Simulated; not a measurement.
Input (lattice in Å, positions in fractions of it; a bare `kind: paw` takes the build's default datasets)
```yaml
crystal:
  lattice:
    - [-0.033763, -4.408772, 0.051652]
    - [-8.673265, -0.066932, 0.134037]
    - [0.162802, 0.124369, -10.599602]
  atoms:
    - { symbol: Pb, position: [0.592148, 0.180171, 0.953877] }
    - { symbol: Pb, position: [0.100324, 0.464209, 0.649803] }
    - { symbol: Pb, position: [0.10201, 0.974393, 0.46307] }
    - { symbol: Pb, position: [0.625584, 0.669229, 0.145626] }
    - { symbol: I, position: [0.12059, 0.312729, 0.125999] }
    - { symbol: I, position: [0.603411, 0.825062, 0.620221] }
    - { symbol: I, position: [0.59509, 0.309195, 0.478559] }
    - { symbol: I, position: [0.097486, 0.821972, 0.982128] }
    - { symbol: Br, position: [0.613396, 0.975358, 0.255547] }
    - { symbol: Br, position: [0.093362, 0.660662, 0.351718] }
    - { symbol: Br, position: [0.609105, 0.468288, 0.852153] }
    - { symbol: Br, position: [0.107821, 0.153558, 0.747503] }
kpoints:
  mp_grid: { grid: [3, 1, 1] }
hamiltonian:
  xc: pbe
  pseudopotentials:
    kind: paw
    paw:
      Br: "pseudopotentials/pbe/paw/dft_paw_generated_hard_1/Br.paw"
      I: "pseudopotentials/pbe/paw/dft_paw_generated_hard_1/I.paw"
      Pb: "pseudopotentials/pbe/paw/dft_paw_generated_hard_1/Pb.paw"
scf:
  occupations: { method: fermi_dirac, width: 0.15 }
output:
  forces: true
  stress: true
```

The calculation used a development build, PBE, plane waves, PAW datasets (generated hard set).

Question: Does this run converge?

Answer: Yes, in 9 iterations.

Spin–orbit coupling is left out, which matters for 6p elements such as Tl, Pb and Bi.
